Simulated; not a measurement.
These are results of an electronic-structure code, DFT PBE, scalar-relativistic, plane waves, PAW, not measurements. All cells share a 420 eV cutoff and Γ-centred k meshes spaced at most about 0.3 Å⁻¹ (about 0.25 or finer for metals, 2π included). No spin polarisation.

The zero of energy is the elements' standard structures at the same level (O₂ as a molecule); no fitted shifts are applied.

All energies are static (0 K, no zero-point motion). Larger cells and other orderings weren't all tried, so the list isn't exhaustive.

A search for Zn3GeO gave 5 distinct relaxed structures. Coordination counts Ge or Zn atoms around O (for each partner element, those within 1.25 times its shortest distance or 1.15 times the sum of covalent radii, where it is the nearest in units of that sum or under 1.3; the shortest distance is added where it is long for a bond). Cells relaxed within their symmetry can be saddle points.

Task: Which structure of Zn3GeO came out lowest?

Result: The one with space group P4/mmm (No. 123), reached from: random cell. It has a = 3.034 Å, c = 8.374 Å, 15.4 Å³/atom, no gap on the mesh. Zn on a site of symmetry 4mm has 1 Ge at 2.54 Å, 4 Zn at 2.70 Å, 4 Zn at 3.03 Å, 1 Zn at 3.29 Å and 4 O at 3.33 Å; Zn on a site of symmetry 4/mmm is surrounded by 8 Zn at 2.70 Å and 4 Zn at 3.03 Å; around Ge lie 4 O at 2.15 Å and 2 Zn at 2.54 Å; O has 4 Ge at 2.15 Å, 4 O at 3.03 Å and 8 Zn at 3.33 Å. Its energy over the elements is −0.17 eV/atom. A negative formation energy is needed for stability but isn't enough: competing phases decide. An observed structure of this formula, if there is one, may be missing.

```
Zn Ge O
1.0
     3.03373    0.00000    0.00000
     0.00000    3.03373    0.00000
     0.00000    0.00000    8.37415
Zn Ge O
3 1 1
Direct
  0.00000 0.00000 0.80374
  0.00000 0.00000 0.19626
  0.50000 0.50000 0.00000
  0.00000 0.00000 0.50000
  0.50000 0.50000 0.50000
```

Task: How much higher is the Pm-3m structure with 20.2 Å³/atom and coordination O 12 from 3.3 Å (reached from: CsAgBr3 type (Pm-3m))?

Result: 0.72 eV/atom. It has the antiperovskite type. It has no gap on its mesh.

Task: How much higher is the Pm-3m structure with 15.1 Å³/atom and coordination O 6 (reached from: Sm3AlN type (Pm-3m))?

Result: 87 meV/atom. It has the antiperovskite type. It has no gap on its mesh.

Some types were kept out of the candidates beforehand, so the set may lack a known form.
